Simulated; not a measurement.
All numbers below come from an electronic-structure code, DFT PBE, scalar-relativistic, plane waves, PAW.

Levels along Γ–X–U | K–Γ–L–W–X, in eV from a zero inside the gap, sorted by energy at each point. Points in fractions of the primitive reciprocal vectors: Γ (0.000 0.000 0.000), X (0.500 0.000 0.500), U (0.625 0.250 0.625), K (0.375 0.375 0.750), L (0.500 0.500 0.500), W (0.500 0.250 0.750).
| point | k (1/Å, with 2π) | band 9 | band 10 | band 11 | band 12 | band 13 | band 14 | band 15 |
| --- | --- | --- | --- | --- | --- | --- | --- | --- |
| Γ | 0.000 | -5.59 | -3.82 | -3.82 | -3.82 | 3.57 | 5.49 | 5.49 |
| - | 0.163 | -5.51 | -3.97 | -3.82 | -3.82 | 3.75 | 5.48 | 5.53 |
| - | 0.326 | -5.26 | -4.36 | -3.81 | -3.81 | 4.24 | 5.44 | 5.64 |
| - | 0.489 | -4.88 | -4.87 | -3.81 | -3.81 | 4.83 | 5.47 | 5.80 |
| - | 0.651 | -5.38 | -4.44 | -3.83 | -3.83 | 4.88 | 6.00 | 6.19 |
| - | 0.814 | -5.29 | -4.01 | -3.87 | -3.87 | 4.69 | 6.18 | 6.18 |
| - | 0.977 | -5.21 | -3.90 | -3.90 | -3.69 | 4.54 | 5.90 | 6.31 |
| X | 1.140 | -5.18 | -3.92 | -3.92 | -3.57 | 4.48 | 5.79 | 6.36 |
| - | 1.198 | -5.18 | -3.92 | -3.92 | -3.57 | 4.48 | 5.80 | 6.36 |
| - | 1.255 | -5.17 | -3.94 | -3.92 | -3.58 | 4.50 | 5.81 | 6.34 |
| - | 1.313 | -5.15 | -3.97 | -3.93 | -3.59 | 4.53 | 5.83 | 6.31 |
| - | 1.371 | -5.13 | -4.01 | -3.94 | -3.60 | 4.57 | 5.86 | 6.27 |
| - | 1.428 | -5.11 | -4.06 | -3.96 | -3.62 | 4.62 | 5.89 | 6.22 |
| - | 1.486 | -5.07 | -4.12 | -3.98 | -3.64 | 4.67 | 5.93 | 6.16 |
| U | 1.543 | -5.04 | -4.18 | -4.00 | -3.66 | 4.72 | 5.98 | 6.10 |
| K | 1.543 | -5.04 | -4.18 | -4.00 | -3.66 | 4.72 | 5.98 | 6.10 |
| - | 1.716 | -4.89 | -4.43 | -4.13 | -3.73 | 4.89 | 5.92 | 6.13 |
| - | 1.889 | -4.70 | -4.70 | -4.38 | -3.77 | 5.06 | 5.75 | 6.21 |
| - | 2.062 | -4.87 | -4.70 | -4.47 | -3.79 | 5.15 | 5.62 | 6.02 |
| - | 2.234 | -5.04 | -4.55 | -4.24 | -3.80 | 4.91 | 5.55 | 5.70 |
| - | 2.407 | -5.33 | -4.21 | -4.02 | -3.81 | 4.30 | 5.51 | 5.59 |
| - | 2.580 | -5.52 | -3.93 | -3.88 | -3.82 | 3.77 | 5.50 | 5.52 |
| Γ | 2.753 | -5.59 | -3.82 | -3.82 | -3.82 | 3.57 | 5.49 | 5.49 |
| - | 2.894 | -5.55 | -3.88 | -3.85 | -3.85 | 3.71 | 5.50 | 5.50 |
| - | 3.035 | -5.44 | -4.04 | -3.91 | -3.91 | 4.08 | 5.53 | 5.53 |
| - | 3.176 | -5.28 | -4.25 | -4.01 | -4.01 | 4.59 | 5.57 | 5.57 |
| - | 3.317 | -5.11 | -4.47 | -4.13 | -4.13 | 5.13 | 5.62 | 5.62 |
| - | 3.458 | -4.95 | -4.64 | -4.25 | -4.25 | 5.58 | 5.66 | 5.66 |
| - | 3.599 | -4.85 | -4.75 | -4.35 | -4.35 | 5.68 | 5.68 | 5.89 |
| L | 3.740 | -4.83 | -4.78 | -4.39 | -4.39 | 5.69 | 5.69 | 6.01 |
| - | 3.855 | -4.90 | -4.65 | -4.38 | -4.31 | 5.59 | 5.71 | 6.02 |
| - | 3.970 | -4.91 | -4.52 | -4.33 | -4.17 | 5.37 | 5.76 | 6.05 |
| - | 4.085 | -4.84 | -4.50 | -4.15 | -4.04 | 5.15 | 5.82 | 6.09 |
| - | 4.201 | -4.75 | -4.53 | -3.96 | -3.94 | 4.98 | 5.90 | 6.14 |
| - | 4.316 | -4.67 | -4.55 | -3.88 | -3.80 | 4.87 | 5.97 | 6.18 |
| - | 4.431 | -4.61 | -4.58 | -3.85 | -3.69 | 4.81 | 6.02 | 6.20 |
| W | 4.546 | -4.58 | -4.58 | -3.84 | -3.66 | 4.79 | 6.04 | 6.20 |
| - | 4.628 | -4.72 | -4.44 | -3.84 | -3.65 | 4.77 | 6.06 | 6.09 |
| - | 4.709 | -4.85 | -4.30 | -3.86 | -3.64 | 4.72 | 6.00 | 6.12 |
| - | 4.790 | -4.96 | -4.18 | -3.88 | -3.62 | 4.65 | 5.92 | 6.19 |
| - | 4.872 | -5.05 | -4.07 | -3.89 | -3.60 | 4.58 | 5.87 | 6.26 |
| - | 4.953 | -5.12 | -3.99 | -3.91 | -3.58 | 4.53 | 5.83 | 6.31 |
| - | 5.035 | -5.17 | -3.94 | -3.91 | -3.58 | 4.49 | 5.80 | 6.35 |
| X | 5.116 | -5.18 | -3.92 | -3.92 | -3.57 | 4.48 | 5.79 | 6.36 |

The cell has space group Fm-3m, 3 atoms and 24 electrons in the valence of the PAW potentials, and holds 2 elements, among them Ca; it is relaxed at this level.

Cutoff 420 eV, k mesh 8×8×8. No spin polarisation.

**Question.** Which material gives these bands?

**Answer.** CaF₂, conventional cell a = 5.511 Å (cubic). Other compounds weren't ruled out.

It comes from a database structure that was distorted and then relaxed.

Wall-clock times with 3 atoms in the input, where recorded: PBE cell relaxation, 4.5 s; PBE single point, 18 s. They ran on one thread of Intel Xeon at 2.7 GHz. Launch command: `dft run input.yaml --threads 1 --pin off --max-ram 2560MiB --backend cpu --events-out ev --progress --plain --runs-dir out`. This isn't a like-for-like benchmark. The hosts were shared with other jobs. The program was a development build.
